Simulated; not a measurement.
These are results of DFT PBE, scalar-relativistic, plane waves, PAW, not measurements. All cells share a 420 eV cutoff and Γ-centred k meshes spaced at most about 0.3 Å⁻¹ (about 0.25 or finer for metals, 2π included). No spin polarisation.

Each guess is relaxed in cell and atoms at zero pressure, on a coarse mesh first where it starts far from rest and then on a converged one. The steps can't lower the symmetry of the start, but it can rise. Energies are static (0 K, no zero-point motion).

Two unrelaxed guesses for Cd₂I₃:

A.

```xyz
5
Lattice="6.0496 0.0000 0.0000 -3.0248 5.2391 0.0000 0.0000 0.0000 5.8477" Properties=species:S:1:pos:R:3 pbc="T T T"
Cd    0.0000    3.4927    0.0000
Cd    0.0000    0.0000    2.9238
I     0.0000    3.4927    2.9238
I     0.0000    0.0000    1.1794
I     0.0000    0.0000    4.6683
```

B.

```xyz
5
Lattice="5.9101 0.0000 0.0000 0.0000 5.9101 0.0000 0.0000 0.0000 6.1200" Properties=species:S:1:pos:R:3 pbc="T T T"
Cd    0.0000    2.9550    0.0000
Cd    2.9550    0.0000    0.0000
I     0.0000    0.0000    3.0600
I     2.9550    2.9550    3.0600
I     0.0000    0.0000    0.0000
```

**Question.** Which guess leads to the lower structure, and by how much?

**Answer.** A ends lower, by 0.47 eV/atom. A: P-6m2 at 37.1 Å³/atom → P-6m2 at 43.4 Å³/atom; B: P4/mmm at 42.8 Å³/atom → P4/mmm at 45.2 Å³/atom. Counting I atoms around Cd (those within 1.25 times the shortest such distance or 1.15 times the sum of covalent radii; the shortest distance is added where it is long for a bond; a slash parts the counts of unlike sites), the end of A has Cd 5/6 from 3.5 Å and the end of B has Cd 2. The end of B holds I–I chains (shortest 3.05 Å); in the end of A the shortest I–I distance is 3.70 Å. End of A. Conventional cell: a = 5.121 Å, c = 9.560 Å. Cd on its first site is surrounded by 6 I at 3.49 Å; Cd on its second site is surrounded by 5 I at 2.93–2.96 Å; I on a site of symmetry -6m2 has 3 Cd at 2.96 Å; 1 more site not described. End of B. Conventional cell: a = 6.085 Å, c = 6.103 Å. Around Cd lie 2 I at 3.04 Å, 4 Cd at 4.30 Å and 8 I at 4.31 Å; I on its first site is surrounded by 2 I at 3.05 Å, 4 I at 4.30 Å and 8 Cd at 4.31 Å; I on its second site has 4 I at 4.30 Å and 8 Cd at 4.31 Å (long contacts); 1 more site not described.

Ends held by symmetry can be saddle points. Neither end is the lowest form computed: that has space group P-3m1 (No. 164) and lies 128 meV/atom below the better end. These runs have no spin–orbit coupling, which can matter for I. In P-6m2, P4/mmm an odd number of electrons in the primitive cell allows no gap without spin; a larger cell or a magnetic state could open one. Some structure types and database cells were kept out of the candidates from the start, so a known form may be missing.
